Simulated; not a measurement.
Method: DFT PBE, scalar-relativistic, plane waves, PAW. All cells share a 420 eV cutoff and Γ-centred k meshes spaced about 0.3 Å⁻¹ or finer (0.25 for metals, 2π included). No spin polarisation.

These are static total energies at zero pressure.

Two forms of Be3Te2Se were relaxed alike.

A. Space group I-4m2 (No. 119), tetragonal, a = 3.898 Å, c = 16.484 Å. Be on a site of symmetry -4m2 is surrounded by 4 Te at 2.42 Å; Be on a site of symmetry 2mm is surrounded by 2 Se at 2.30 Å and 2 Te at 2.43 Å; around Te lie 4 Be at 2.42–2.43 Å; Se has 4 Be at 2.30 Å.

B. Space group Imm2 (No. 44), orthorhombic, a = 3.897 Å, b = 11.679 Å, c = 5.496 Å. Be on a site of symmetry m is surrounded by 1 Se at 2.25 Å and 3 Te at 2.43–2.45 Å; Be on a site of symmetry mm2 is surrounded by 2 Se at 2.31 Å and 2 Te at 2.45 Å; Te is surrounded by 4 Be at 2.43–2.45 Å; Se has 4 Be at 2.25–2.31 Å.

Task: Which form is favoured at zero pressure, and by what margin per atom?

Result: B is lower, by 7 meV/atom. A has Te and Se ordered on zinc blende sites, space group I-4m2 (No. 119), 20.9 Å³/atom and a gap of 2.04 eV on its mesh; B has Te and Se ordered on zinc blende sites, space group Imm2 (No. 44), 20.8 Å³/atom and a gap of 1.95 eV. Both come from trial cells of a structure search.

Spin–orbit coupling, which can matter for Te, is left out. Kohn–Sham gaps at this level usually fall short of measured ones. The missing spin–orbit coupling can work the other way here. With atoms moved at random, A and B came back.

Wall times, where recorded: PBE cell relaxation (2 runs, 6 atoms), 71 to 83 s each on one thread; PBE phonon run, 26 min on 3 threads. They ran on Intel Xeon 6975P-C (Granite Rapids). Launch command of the longest: `dft run input.yaml --threads 3 --pin off --max-ram 7680MiB --backend cpu --events-out ev --progress --plain --runs-dir out`. The times give a sense of scale, and aren't a controlled comparison. The hosts were shared, so the times are rough. The program was a development build.
